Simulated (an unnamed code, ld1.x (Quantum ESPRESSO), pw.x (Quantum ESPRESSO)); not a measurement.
# Equation-of-state test of one TM potential (C (Z = 6))

```json
{"Element": "C", "Generator": "ld1.x (Quantum ESPRESSO) 7.5", "Type": "norm-conserving Troullier–Martins (Kleinman–Bylander form)", "Functional": "PBE", "Relativity": "scalar-relativistic", "Frozen core": "[He]", "Valence charge": "4", "Reference configuration": "2s2 2p2", "Partial waves": "2s (bound): rc 1.10 bohr; 3d channel at -0.15 Ry: rc 1.90 bohr; 2p (bound): rc 2.00 bohr", "Local potential": "the p channel", "Core correction": "none"}
```

Atomic tests: cutoffs needed: 35 Ry and 90 Ry (the cutoffs (Ry, on a coarse ladder) from which the occupation-weighted sum of valence levels, in a spherical-Bessel basis at the reference potential, stays within 10 and 1 mRy of its value at 400 Ry); ghost test: no extra level below or beside the all-electron valence levels (s, d, p, f tested) (spherical-Bessel basis up to 400 Ry, 20 bohr box); largest excitation error: +585 meV (all-electron minus pseudo) for 2s1 2p0, out of 7 test configurations.

Crystal test: fcc C in pw.x 7.5, no spin, 18³ k-points, Fermi–Dirac smearing 0.01 Ry, cutoffs 110/440 Ry. The reference is all-electron LAPW (unnamed code) with the same functional, mesh and smearing; V0 and B0 come from Birch–Murnaghan fits to the pressures at five volumes. Errors are pseudo minus all-electron; Δ is the rms difference of the E(V) curves that follow from these fits, minima aligned, over ±6 % about the mean V0. Mesh and smearing are coarse, so the numbers serve the comparison and aren't converged zero-temperature values; the lattice is a test structure that the element need not adopt.

| V (Å³/atom) | P all-electron (GPa) | P pseudo (GPa) |
| --- | --- | --- |
| 7.083 | 5.44 | 14.13 |
| 7.270 | 1.19 | 9.22 |
| 7.456 | -2.58 | 4.86 |
| 7.642 | -5.94 | 0.96 |
| 7.829 | -8.92 | -2.52 |

All-electron: a0 = 3.083 Å (V0 = 7.33 Å³/atom), B0 = 151.8 GPa.

Pseudopotential: mean pressure error (GPa): +7.49; a0 (Å): 3.133; a0 error (%): +1.64; B0 error (%): -3.0; Δ (meV/atom): 12.0. This is a poor potential for the solid.

Question: At the middle volume, how do free energy and pressure move when the wave cutoff is lowered (ecutrho kept at four times it)?

Answer:

```csv
cutoff (Ry),shift of F (meV/atom),shift of P (GPa)
50,+46.0,-0.10
66,+36.2,-0.88
88,+10.3,-0.88
```

Input at the middle volume:

```
&control
  calculation='scf', prefix='x', pseudo_dir='./', outdir='./tmp', tstress=.true., disk_io='none'
/
&system
  ibrav=0, nat=1, ntyp=1, ecutwfc=110, ecutrho=440, nbnd=9,
  occupations='smearing', smearing='fd', degauss=0.01
/
&electrons
  conv_thr=1e-09, mixing_beta=0.4, electron_maxstep=70
/
ATOMIC_SPECIES
C 1.0 C.UPF
CELL_PARAMETERS angstrom
  0.00000000 1.55057211 1.55057211
  1.55057211 0.00000000 1.55057211
  1.55057211 1.55057211 0.00000000
ATOMIC_POSITIONS crystal
C 0.0000 0.0000 0.0000
K_POINTS automatic
18 18 18 0 0 0
```

```bash
pw.x < C.scf.in > C.scf.out
```

Lines of the output:

```
Message from routine setup:
     using ibrav=0 with symmetry is DISCOURAGED, use correct ibrav instead
     lattice parameter (alat)  =       4.1439  a.u.
     unit-cell volume          =      50.3156 (a.u.)^3
     number of electrons       =         4.00
     number of Kohn-Sham states=            9
     kinetic-energy cutoff     =     110.0000  Ry
     charge density cutoff     =     440.0000  Ry
     scf convergence threshold =      1.0E-09
     Exchange-correlation= PBE
     number of k points=   195  Fermi-Dirac smearing, width (Ry)=  0.0100
     iteration #  1     ecut=   110.00 Ry     beta= 0.40
     total energy              =     -11.01915836 Ry
     estimated scf accuracy    <       0.00039502 Ry
     iteration #  2     ecut=   110.00 Ry     beta= 0.40
     total energy              =     -11.01918898 Ry
     estimated scf accuracy    <       0.00013316 Ry
     iteration #  3     ecut=   110.00 Ry     beta= 0.40
     total energy              =     -11.01919498 Ry
     estimated scf accuracy    <       0.00000176 Ry
     iteration #  4     ecut=   110.00 Ry     beta= 0.40
     total energy              =     -11.01919510 Ry
     estimated scf accuracy    <          3.0E-09 Ry
     iteration #  5     ecut=   110.00 Ry     beta= 0.40
     the Fermi energy is    10.1992 ev
!    total energy              =     -11.01919510 Ry
     estimated scf accuracy    <          4.1E-10 Ry
     smearing contrib. (-TS)   =      -0.00172007 Ry
     The total energy is F=E-TS. E is the sum of the following terms:
     one-electron contribution =       4.28188843 Ry
     hartree contribution      =       0.39598161 Ry
     xc contribution           =      -3.17761947 Ry
     ewald contribution        =     -12.51772560 Ry
     convergence has been achieved in   5 iterations
          total   stress  (Ry/bohr**3)                   (kbar)     P=       48.56
     Message from routine punch:
     Nothing written, as per user request (disk_io='none')
```

The run at the middle volume (195 k-points, 5 iterations) took about 16 s on one core of a shared host (Neoverse-V1, 32 threads, 247 GiB, load 26).
